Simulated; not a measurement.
All numbers below come from an electronic-structure code, DFT PBE, scalar-relativistic, plane waves, PAW. Settings: cutoff 420 eV, Γ-centred meshes spaced at most about 0.3 Å⁻¹, and about 0.25 Å⁻¹ or finer for metals (2π included), Gaussian smearing. No spin polarisation.

Temperature and zero-point effects are left out.

Question: Order these relaxed structures of Be3CdS2 by energy, lowest first, with the energy over the lowest of them.
A. Space group P6/mmm (No. 191), hexagonal, a = 5.598 Å, c = 3.142 Å. Around Be lie 4 S at 2.25 Å, 2 Cd at 2.80 Å and 4 Be at 2.80 Å; around Cd lie 6 Be at 2.80 Å and 2 Cd at 3.14 Å; around S lie 6 Be at 2.25 Å.
B. Space group P6/mmm (No. 191), hexagonal, a = 5.707 Å, c = 3.060 Å. Around Be lie 4 S at 2.25 Å, 4 Be at 2.85 Å, 2 Be at 3.06 Å and 4 Cd at 3.24 Å; Cd is surrounded by 2 Cd at 3.06 Å, 12 Be at 3.24 Å and 6 S at 3.29 Å; around S lie 6 Be at 2.25 Å, 2 S at 3.06 Å, 3 S at 3.29 Å and 3 Cd at 3.29 Å.
C. Space group P4/mmm (No. 123), tetragonal, a = 5.225 Å, c = 3.920 Å. Around Be on a site of symmetry 4/mmm lie 4 S at 2.61 Å; Be on a site of symmetry mmm has 2 S at 1.96 Å; Cd has 4 S at 2.61 Å; S has 2 Be at 1.96 Å, 2 Be at 2.61 Å and 2 Cd at 2.61 Å.

Answer: A (0 meV/atom), B (126 meV/atom), C (528 meV/atom). Counting S atoms around Be and Cd (those within 1.25 times the shortest such distance or 1.15 times the sum of covalent radii; the shortest distance is added where it is long for a bond; a slash parts the counts of unlike sites): A has Be 4, Cd 12 from 3.6 Å; B has Be 4, Cd 6 from 3.3 Å; C has Be 2/4 from 2.6 Å, Cd 4. All come from invented guesses. Shaken at random and relaxed again, A falls into a cell with space group P2_12_12 (No. 18), 0.35 eV/atom lower and the lowest form computed, so it is a saddle point or a shallow minimum. Even the lowest of the cells shown lies +0.04 eV/atom against the elements.

Cells without such a test can be saddle points. Some structure types and database cells were kept out of the candidates from the start, so a known form may be missing.
